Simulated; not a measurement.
# Thickness series of a CoSi2/ZnS/NiSi2 junction, part 4 of 5

Wanted: T(E), the conductance and its decay constant for CoSi2/ZnS/NiSi2. The lower electrode is CoSi2 fluorite(111) turned by 180 degrees (type B), the upper one NiSi2 fluorite(111) turned by 180 degrees (type B); the barrier is ZnS wurtzite(0001) (whole bilayers). In the first transport cell, after relaxation, the nearest pair of electrode and barrier is Si–S at 2.33 Å, along the normal, at the lower face and Si–Zn at 2.47 Å, along the normal, at the upper one. All share a net of side 3.82 Å, which strains the lower electrode by +0.8 %, the upper one by -0.5 % and the barrier by -0.8 %, against typed lattice constants near PBE's. The first steps treat the bulk electrodes alone.

PBE DFT, plane waves, PAW files (the session's first sound run).

So far, transmission at the Fermi level (a spin, zone mean): step 5 (the open system: T(E)) 0.0632. Also channels of the lower lead: step 5 1.27.

**6. Conductance on a fine mesh, 55 atoms**

Level of this step: PBE DFT, plane waves, PAW files; ballistic transmission by layer matching between semi-infinite leads.

The conductance needs T(E) within ten thermal energies of the Fermi level, on steps under 1.5 kT, and a finer mesh (24×24), since the current can rest on few wavevectors.

input.yaml reads:

```yaml
crystal:
  lattice:
    - [3.82, 0.0, 0.0]
    - [-1.91, 3.3082170425, 0.0]
    - [0.0, 0.0, 73.5460003149]
  atoms:
    - { symbol: Co, position: [0.33333333, 0.66666667, 0.0951785273] }
    - { symbol: Si, position: [0.0, 0.0, 0.1054534684] }
    - { symbol: Si, position: [0.33333333, 0.66666667, 0.12671695] }
    - { symbol: Co, position: [0.0, 0.0, 0.1369918911] }
    - { symbol: Si, position: [0.66666667, 0.33333333, 0.1472668322] }
    - { symbol: Si, position: [0.0, 0.0, 0.1685303137] }
    - { symbol: Co, position: [0.66666667, 0.33333333, 0.1788052548] }
    - { symbol: Si, position: [0.33333333, 0.66666667, 0.189080196] }
    - { symbol: Si, position: [0.66666667, 0.33333333, 0.2103436775] }
    - { symbol: Co, position: [0.33333333, 0.66666667, 0.2206186186] }
    - { symbol: Si, position: [0.0, 0.0, 0.2308935597] }
    - { symbol: Si, position: [0.33333333, 0.66666667, 0.2521570412] }
    - { symbol: Co, position: [0.0, 0.0, 0.2624319824] }
    - { symbol: Si, position: [0.66666667, 0.33333333, 0.2727069235] }
    - { symbol: Si, position: [0.0, 0.0, 0.293970405] }
    - { symbol: Co, position: [0.66666667, 0.33333333, 0.3042453461] }
    - { symbol: Si, position: [0.33333333, 0.66666667, 0.3145202872] }
    - { symbol: Si, position: [0.66666667, 0.33333333, 0.3357837688] }
    - { symbol: Co, position: [0.33333333, 0.66666667, 0.3460587099] }
    - { symbol: Si, position: [0.0, 0.0, 0.356333651] }
    - { symbol: Si, position: [0.33333333, 0.66666667, 0.3775971325] }
    - { symbol: Co, position: [0.0, 0.0, 0.3878720736] }
    - { symbol: Si, position: [0.66666667, 0.33333333, 0.3981470147] }
    - { symbol: Si, position: [0.0, 0.0, 0.4194104963] }
    - { symbol: Co, position: [0.66666667, 0.33333333, 0.4296854374] }
    - { symbol: Si, position: [0.33333333, 0.66666667, 0.4410554493] }
    - { symbol: S, position: [0.33333333, 0.66666667, 0.4727492024] }
    - { symbol: Zn, position: [0.66666667, 0.33333333, 0.483924553] }
    - { symbol: S, position: [0.66666667, 0.33333333, 0.5156668804] }
    - { symbol: Zn, position: [0.33333333, 0.66666667, 0.5270877596] }
    - { symbol: Si, position: [0.33333333, 0.66666667, 0.5606540335] }
    - { symbol: Ni, position: [0.0, 0.0, 0.570519284] }
    - { symbol: Si, position: [0.66666667, 0.33333333, 0.5815345919] }
    - { symbol: Si, position: [0.0, 0.0, 0.6026686632] }
    - { symbol: Ni, position: [0.66666667, 0.33333333, 0.6136839711] }
    - { symbol: Si, position: [0.33333333, 0.66666667, 0.6246992789] }
    - { symbol: Si, position: [0.66666667, 0.33333333, 0.6458333503] }
    - { symbol: Ni, position: [0.33333333, 0.66666667, 0.6568486581] }
    - { symbol: Si, position: [0.0, 0.0, 0.667863966] }
    - { symbol: Si, position: [0.33333333, 0.66666667, 0.6889980373] }
    - { symbol: Ni, position: [0.0, 0.0, 0.7000133452] }
    - { symbol: Si, position: [0.66666667, 0.33333333, 0.7110286531] }
    - { symbol: Si, position: [0.0, 0.0, 0.7321627244] }
    - { symbol: Ni, position: [0.66666667, 0.33333333, 0.7431780323] }
    - { symbol: Si, position: [0.33333333, 0.66666667, 0.7541933401] }
    - { symbol: Si, position: [0.66666667, 0.33333333, 0.7753274115] }
    - { symbol: Ni, position: [0.33333333, 0.66666667, 0.7863427193] }
    - { symbol: Si, position: [0.0, 0.0, 0.7973580272] }
    - { symbol: Si, position: [0.33333333, 0.66666667, 0.8184920985] }
    - { symbol: Ni, position: [0.0, 0.0, 0.8295074064] }
    - { symbol: Si, position: [0.66666667, 0.33333333, 0.8405227143] }
    - { symbol: Si, position: [0.0, 0.0, 0.8616567856] }
    - { symbol: Ni, position: [0.66666667, 0.33333333, 0.8726720935] }
    - { symbol: Si, position: [0.33333333, 0.66666667, 0.8836874014] }
    - { symbol: Si, position: [0.66666667, 0.33333333, 0.9048214727] }
kpoints:
  mp_grid: { grid: [8, 8, 1] }
scf:
  occupations: { method: fermi_dirac, width: 0.1 }
  max_iter: 150
hamiltonian:
  xc: pbe
output:
  transmission:
    kmesh: [24, 24]
    e_range: [-0.26, 0.27]
    de: 0.0375
    leads: [[11, 14], [41, 44]]
```

Run with:

```
$ dft run input.yaml --threads 8 --pin off --max-ram 24576MiB --backend cpu --events-out ev --progress --plain --runs-dir out
```

Numbers of over 12 decimals in the logs are rounded to 6 here.

What it wrote:

```text
[...]
Crystal: 55 atoms, lattice volume = 929.429 Å³
Basis set: ecut = 420 eV, 18125 PW (Γ)
Bands: 290, of which v1, the nominal top of the filled ones, is band 235 counted from 1 (234 counted from 0)
Symmetry: 6 space group operations
[...]
k-points: 10 of 64 (time reversal used)
[...]
SCF iter   1: F=—  HF=-122932.630891 eV  |F-HF|=—  |Δ(HF+E_count)|=         —  Δρ=1.70e-2  dr2=2.43e2  ethr=1.77e-3  ⟨swp⟩=8.9  Hψ=14836  notcnv=0  defer=117
[...]
SCF iter  12: F=-122932.093983 eV  HF=-122932.093983 eV  |F-HF|=6.90e-8  |Δ(HF+E_count)|=   1.54e-8  Δρ=1.61e-6  dr2=8.24e-8  ethr=2.13e-11  ⟨swp⟩=18.2  Hψ=14491  notcnv=0
SCF 1 converged in 12 iterations: F = -122932.093983 eV  dr2 = 8.24e-8
[...]
transmission: 320 of 3172 steps passed
transmission: 640 of 3172 steps passed
[...]
transmission: 3172 of 3172 steps passed
SCF converged after 12 iterations
Free energy (F): -122932.093983 eV
[...]
Internal energy: -122931.415912 eV  (E = F + TS)
E sigma→0 (E₀):  -122931.754947 eV
Entropy (-TS):   -0.678071 eV (-12.329 meV/atom)
Fermi energy:    8.961355 eV
[...]
--- Band table (eV; the first three rows and the last of 10) ---
  k-point 0: bands = [... 231 lower, 10.2105, 10.2464, 10.4477, 10.4477, 10.4573, 10.5908, 10.6342, 10.6342, ... 51 higher]
  k-point 1: bands = [... 231 lower, 9.8021, 9.8914, 9.9024, 9.9518, 10.0492, 10.1482, 10.1765, 10.2892, ... 51 higher]
  k-point 2: bands = [... 231 lower, 9.0118, 9.0685, 9.0821, 9.1373, 9.3190, 9.4917, 9.5151, 9.5374, ... 51 higher]
  k-point 9: bands = [... 231 lower, 8.2573, 8.2750, 8.3397, 8.3881, 8.4455, 8.4685, 8.5019, 8.5314, ... 51 higher]
--- Transmission ---
  basis      : 109 plane waves across, 52 finite elements along
  points     : 61, standing for a mesh of 24 x 24
  filling    : by the input's occupations and mesh, since the crystals that have channels conduct as metals do. If one of these is a semiconductor, that mesh has misplaced its level
[...]
filled         : 12.6 meV over the level at which it is neutral
    channels       : 1.328125e0 a spin
    conductance    : 8.0763e14 S/m² at 300 K; may be off by some 0.0 % by where its bands' edges are placed, 4.1 % from the k-mesh, 0.8 % from the distance to neutral
    slowest decay  : 0.0487 /Å at (0.4167, 0.0417)
[...]
filled         : 19.0 meV under the level at which it is neutral
    channels       : 1.019097e0 a spin
[...]
slowest decay  : 0.0248 /Å at (0.2917, 0.1667)
  junction   : crystal 0 to crystal 1, 20.84 to 53.07 Å
    transmission   : 6.055682e-2 a spin
    conductance    : 3.9262e13 S/m² at 300 K (3.9115e13 on every other point, 4.1150e13 on every other energy)
    error estimate : 4.8 % from the energy spacing and 0.0 % from band edges of the leads and from resonances (wavevectors taken as independent; lower de), 25.6 % from the k-mesh, 15.5 % from the steps of its leads' Hamiltonians or their offsets (lay more layers), 1.9 % from the distance to neutral
    resistance     : 2.4074e-2 Ω µm² beyond half of each lead's own
```

It took 4.2 min on 8 threads of Arm Neoverse V1, shared host; peak memory 9.4 GiB.

This step gave:

```yaml
transmission_at_the_fermi_level_a_spin_zone_mean: 0.06056
channels_of_the_lower_lead: 1.328
channels_of_the_upper_lead: 1.019
ballistic_conductance_of_the_lower_lead: 8.08e14 S/m²
ballistic_conductance_of_the_upper_lead: 6.43e14 S/m²
junction_conductance: 3.93e13 S/m²
error_estimates_by_source_in_the_log_s_order: 4.8, 0, 25.6, 15.5, 1.9 %
resistance_area_product_beyond_the_leads: 0.02407 Ω um²
```

One spin. Transmission, zone mean against energy, zero at the Fermi level:

```
energy (eV)  transmission, zone mean
     -0.260                   0.0425
     -0.223                   0.0483
     -0.185                   0.0541
     -0.147                   0.0550
     -0.110                   0.0615
     -0.072                   0.0733
     -0.035                   0.0690
      0.003                   0.0606
      0.040                   0.0610
      0.077                   0.0626
      0.115                   0.0547
      0.152                   0.0629
      0.190                   0.0650
      0.228                   0.0590
      0.265                   0.0566
```

One spin. Open channels, zone mean against energy, zero at the Fermi level:

```
energy (eV)  lower lead  upper lead
     -0.260        1.59       0.811
     -0.223        1.53       0.852
     -0.185        1.48       0.905
     -0.147        1.44       0.936
     -0.110        1.44        1.01
     -0.072        1.38        1.03
     -0.035        1.35        1.04
      0.003        1.33        1.02
      0.040        1.29        1.06
      0.077        1.21        1.09
      0.115        1.20        1.13
      0.152        1.20        1.18
      0.190        1.20        1.25
      0.228        1.13        1.24
      0.265        1.15        1.30
```

Transmission over k1 and k2. At 0.0025 eV from the Fermi level.

Ten even steps from '_' (0.000) to '@' (0.757):
```
______..::________::..__________________________
____..##--__________--##..______________________
__..##@@..____________..@@##..__________________
__::--..________::________..--::________________
________________________________________________
________________________________________________
________________..____..________________________
________::____......--......____::______________
__::____________....::::....____________::______
__..--__________--::::::::::--__________--..____
____##..______....::::____::::....______..##____
____..@@________....::______::....________@@..__
______##..______....::::____::::....______..##__
______..--__________--::::::::::--__________--..
________::____________....::::....____________::
________________::____......--......____::______
__________________________..____..______________
________________________________________________
________________________________________________
__________________::--..________::________..--::
____________________..##@@..____________..@@##..
________________________..##--__________--##..__
____________________________..::________::..____
________________________________________________
```
Columns: k1 (b1) from -0.5 to 0.458; rows upwards: k2 (b2) from -0.5 to 0.458.

G = 3.9e13 S/m² (1/G = 0.0255 Ω µm²). The largest error estimate is 26 %, from the mesh across the current. In the worse lead the potential repeats within 7.7 meV, which the program lets pass, though it still puts 16 % of error on the junction's conductance through them. By hand, Landauer's formula with T at one energy: G = (e²/h) ΣT / A = 3.874e-5 S × 0.121 / 12.64 Å² = 3.7e13 S/m², with T summed over both spins. The printed value averages T over the Fermi window and is 1.1 times this.

(Part 4 of 5 ends here.)

[Logs are printed without paths, hosts, clocks, repeated set-up lines and the standing remarks that a program may print on its own settings, such as how far it seeks lower states.]

[Hosts, paths, dates, database ids (printed as entryN), source tags and the programs' standing remarks are cut or masked in the printed files.]
